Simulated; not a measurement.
Input

```yaml
crystal:
  lattice:
    - [2.9358559451, 0.0, 0.0]
    - [-1.4679279726, 2.5425258303, 0.0]
    - [0.0, 0.0, 4.6416239676]
  atoms:
    - { symbol: Ti, position: [0.3333333333, 0.6666666667, 0.25] }
    - { symbol: Ti, position: [0.6666666667, 0.3333333333, 0.75] }
hamiltonian:
  xc: r2scan
  pseudopotentials:
    kind: paw
    paw:
      Ti: "pseudopotentials/Ti.paw"
basis:
  ecutwfc: 500
  fft_grid_basis: typed
kpoints:
  mp_grid: { grid: [12, 12, 7], shift: [0, 0, 0] }
magnetization:
  spin_polarized: false
scf:
  occupations: { method: gaussian, width: 0.2 }
  lower_state_search: "off"
output:
  stress: true
  write_density: true
  write_potential: true
  elf: true
  volumetric_format: npy
```

and its output:

```
Engine: dft, x86_64-unknown-linux-gnu
Pseudopotentials: kind: paw
Pseudopotential: Ti, paw, valence charge 12, recommended cutoff 500 eV (meta_gga) 
Functional definition: r2SCAN
  parameter k0 = 0.174
  parameter k1 = 0.065
  parameter a1 = 4.9479
  exchange = r2scan_x(k0 = k0, k1 = k1, a1 = a1)
  correlation = r2scan_c
Crystal: 2 atoms, lattice volume = 34.647 Å³
Basis set: ecut = 500 eV, 881 PW (Γ), exchange–correlation on 96×96×144 points (64 copies of the dense FFT grid, shifted against one another)
Bands: 16, of which v1, the nominal top of the filled ones, is band 12 counted from 1 (11 counted from 0)
Symmetry: 24 space group operations
Space group: P63/mmc (ITA 194), of the structure as read, at distance tolerance 3.3e-5 Å
k-points: 76 of 1008
Non-local potential: Ti, projectors of the file, l = 0: 3, l = 1: 2, l = 2: 3, l = 3: 1
PAW form: soft (Blöchl's): semilocal exchange-correlation on the pseudo side does not see the compensation charge
PAW frozen core: Ti, regenerated for the run's functional (the file was generated under x = pbe(κ = 0.804, μ = 0.2195149727645171), c = pbe(β = 0.06672455060314922))
PAW one-centre angular grid: Ti, 590 points (default); XC on 160 Gauss nodes
Initial density: superposition of atomic densities (neutral atoms: chi_scale 0, normalization atom), corrected by the library's trained network
Initial wavefunctions: pseudopotential atomic-orbital guess
Functional: x = r2scan, c = r2scan; τ floored in thin density (d = 2e-4 eV/Å³)
SCF iter   1: F=-5008.708148 eV  HF=-5008.712344 eV  |F-HF|=4.20e-3  |Δ(HF+E_count)|=         —  Δρ=1.65e-2  dr2=8.38e-2  dr2_τ=1.57e-2  ethr=1.77e-3  ⟨swp⟩=3.2  Hψ=4887  notcnv=0
SCF iter   2: F=-5008.753512 eV  HF=-5008.756126 eV  |F-HF|=2.61e-3  |Δ(HF+E_count)|=   4.38e-2  Δρ=5.83e-3  dr2=1.02e-2  dr2_τ=7.97e-4  ethr=3.49e-4  ⟨swp⟩=2.8  Hψ=3160  notcnv=0
SCF iter   3: F=-5008.756999 eV  HF=-5008.756463 eV  |F-HF|=5.36e-4  |Δ(HF+E_count)|=   3.38e-4  Δρ=1.59e-3  dr2=3.60e-4  dr2_τ=1.01e-4  ethr=4.23e-5  ⟨swp⟩=3.0  Hψ=2548  notcnv=0
SCF iter   4: F=-5008.757065 eV  HF=-5008.757037 eV  |F-HF|=2.83e-5  |Δ(HF+E_count)|=   5.74e-4  Δρ=3.56e-4  dr2=1.70e-5  dr2_τ=2.21e-6  ethr=1.50e-6  ⟨swp⟩=2.0  Hψ=2258  notcnv=0
SCF iter   5: F=-5008.757065 eV  HF=-5008.757065 eV  |F-HF|=4.60e-9  |Δ(HF+E_count)|=   2.76e-5  Δρ=2.45e-5  dr2=1.10e-7  dr2_τ=1.13e-8  ethr=7.07e-8  ⟨swp⟩=2.0  Hψ=1979  notcnv=0
SCF iter   6: F=-5008.757065 eV  HF=-5008.757065 eV  |F-HF|=3.43e-10  |Δ(HF+E_count)|=   5.03e-8  Δρ=4.82e-6  dr2=4.30e-9  dr2_τ=3.64e-10  ethr=4.17e-10  ⟨swp⟩=7.1  Hψ=7219  notcnv=0
SCF 1 converged in 6 iterations: F = -5008.757065 eV  dr2 = 4.30e-9
SCF converged after 6 iterations
Free energy (F): -5008.757065 eV
Harris-Foulkes:  -5008.757065 eV  (|F-HF|=3.43e-10)
Internal energy: -5008.720787 eV  (E = F + TS)
E sigma→0 (E₀):  -5008.738926 eV
Entropy (-TS):   -0.036278 eV (-18.139 meV/atom)
Fermi energy:    13.448013 eV
--- Per-component energies (eV) ---
  E_band       = -340.422299
  E_kinetic    = 544.814714
  E_local      = -1616.168319  (includes V_loc(G=0)·N_el)
  E_nonlocal   = 14.493870
  E_hartree    = 661.827861
  E_xc         = -185.696231
  E_vxc        = -265.411622  (∫ρ·V_xc dr)
  E_paw        = -2113.349561  (= ΣΔE_a)
  E_vpaw       = -360.056193  (= ΣTr[D̂ρ^β])
  E_aug_tail   = 0.000172  (compensation charges beyond the density's cutoff)
  E_vtau       = 18.246838  (kinetic-family band-sum trace: ∫τ·v_τ [+ j·A + Jᵃ·Aᵃ] dr)
  E_ewald      = -2314.136379
  E_core_change = -0.506914  (= ΣΔE_core)
  E_smearing   = -0.036278  (= −TS)
  E_closure    = -0.000000  (closes the sum)
  Σ components = -5008.757065   (vs F -5008.757065, Δ=0.00e0)
--- Stress (GPa, compression-positive) ---
       -0.031215       0.000000       0.000000
        0.000000      -0.031215       0.000000
        0.000000       0.000000      -0.136894
  P = ⅓ Tr σ = -0.0664 GPa (-0.664 kbar)
--- Band table (eV; the first three rows and the last of 76) ---
  k-point 0: bands = ["-45.7973", "-45.6519", "-21.3468", "-20.6815", "-20.6815", "-20.6028", "-20.5773", "-20.5773", "6.8053", "10.5878", "14.0480", "14.3166", "14.3166", "14.4401", "14.8513", "14.8513"]
  k-point 1: bands = ["-45.7902", "-45.6592", "-21.3115", "-20.6764", "-20.6764", "-20.6413", "-20.5825", "-20.5825", "6.9864", "10.4794", "13.7888", "14.2425", "14.2425", "14.3350", "14.7548", "14.7548"]
  k-point 2: bands = ["-45.7702", "-45.6795", "-21.2115", "-20.7480", "-20.6619", "-20.6619", "-20.5970", "-20.5970", "7.5089", "10.0447", "13.4210", "14.0528", "14.1557", "14.1557", "14.5347", "14.5347"]
  k-point 75: bands = ["-45.6400", "-45.6400", "-21.1515", "-21.1515", "-20.9884", "-20.9346", "-20.7101", "-20.7101", "12.0574", "12.1207", "12.3302", "12.3302", "13.1591", "13.1591", "15.1712", "15.5079"]
```

Launched by

```sh
dft run input.yaml --threads 1 --pin off --max-ram 3584MiB --backend cpu --events-out ev --progress --plain --runs-dir out
```

On 1 thread of Intel(R) Xeon(R) Platinum 8259CL CPU @ 2.50GHz (Skylake/Cascade Lake) (shared host) this took about 7.6 s of wall time and 7.5 s of CPU time.
